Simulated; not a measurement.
**NaH: a single-point run**

Wanted: a converged single-point run for NaH, and a check of what comes out. The structure is shown as the input types it.

Method: density functional or hybrid calculation with the settings of its input, plane waves (as first typed).

3 further runs of the same task are left out: 3 that didn't finish.

## (1) The starting structure

Symmetry: Fm-3m, No. 225, cubic system. Conventional cell: a = 4.795 Å, b = 4.795 Å, c = 4.795 Å, α = 90.00°, β = 90.00°, γ = 90.00°. Na (site symmetry m-3m) is surrounded by 6 H at 2.40 Å. H (site symmetry m-3m) is surrounded by 6 Na at 2.40 Å.

Coordinates:

```cif
data_structure
_symmetry_space_group_name_H-M 'P 1'
_symmetry_Int_Tables_number 1
_cell_length_a 3.3906
_cell_length_b 3.3906
_cell_length_c 3.3906
_cell_angle_alpha 60.000
_cell_angle_beta 60.000
_cell_angle_gamma 60.000
_cell_volume 27.56
loop_
_atom_site_label
_atom_site_type_symbol
_atom_site_fract_x
_atom_site_fract_y
_atom_site_fract_z
_atom_site_occupancy
Na1 Na 0.00000 0.00000 0.00000 1
H1 H 0.50000 0.50000 0.50000 1
```

## (2) Input and run

File input.yaml:

```yaml
crystal:
  lattice:
    - [0.0, 2.3975122873, 2.3975122873]
    - [2.3975122873, 0.0, 2.3975122873]
    - [2.3975122873, 2.3975122873, 0.0]
  atoms:
    - { symbol: Na, position: [0.0, 0.0, 0.0] }
    - { symbol: H, position: [0.5, 0.5, 0.5] }
kpoints:
  mp_grid: { grid: [6, 6, 6] }
hamiltonian:
  xc: pbe
scf:
  occupations: { method: fixed }
  n_extra_bands: 4
  mixing: { beta: 0.005 }
  max_iter: 89
output:
  forces: true
  stress: true
  eigenvalues: true
```

Launch:

```sh
dft run input.yaml --threads 4 --pin off --max-ram 3686MiB --backend cpu --events-out ev --progress --plain --runs-dir out
```

What happens when this is run?

The program finished normally. That alone doesn't make the input a sound one.

The suspect setting: scf.mixing.beta is 0.005. What could go wrong: mixing too weak. Here it converged all the same; such a setting changes the road, not the converged state.

Run again and compare: delete scf.mixing.beta (the default then holds).

Run times: two timed runs behind this (inputs of 2 atoms) needed 0.32 s of wall time each, on 4 threads (processor not recorded). Of these: PBE single point, 0.32 s. The program was a development build.
